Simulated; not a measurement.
A sheet of AlN under strain

A free-standing layer, 2 atoms in a cell of 3.121 × 3.121 Å at 120° (honeycomb type), 0.00 Å between its outer nuclei, built from a prototype, its stability not tested in these runs. The program: PBE+D3(BJ), PAW, 420 eV, 9×9×1 mesh. It is strained by x per cent equally along both axes, atoms relaxed; y is the tensile stress along x per length. Symmetry keeps the layer flat. The small cell can't ripple, as a free sheet would under compression.

```tsv
x (%)	y (N/m)
-4.0	-10.36
-2.0	-4.66
0.0	0.00
2.0	3.77
4.0	6.79
7.0	?
```

Task: Fit y = c1 x + c2 x² to the other rows, give the stiffness, and predict the missing row.

Result: Least squares on the rows shown. y = 2.136 x − 0.1115 x². The stiffness C11 + C12 is 100 c1 = 214 N/m. At x = 7.0 the fit asked for gives 9.49 N/m. The run gave 10.17 N/m, so the fit is 0.68 N/m too low, 3.3 % of the span of the series, against an rms of 0.05 N/m on the fitted rows. The row lies outside the fitted range. With a term in x³ added, a fit to the same known rows predicts 10.24 N/m, so most of the miss is curvature that the known rows already hold.

Wall times with 2 atoms in the input, where recorded: PBE+D3(BJ) cell relaxation, 5.9 s on one thread of Intel Xeon 6975P-C (Granite Rapids); PBE+D3(BJ) relaxation (5 runs), 6.4 to 7.8 s each on one thread (processor not recorded). This isn't a like-for-like benchmark. Some hosts were shared, and the program was a development build.
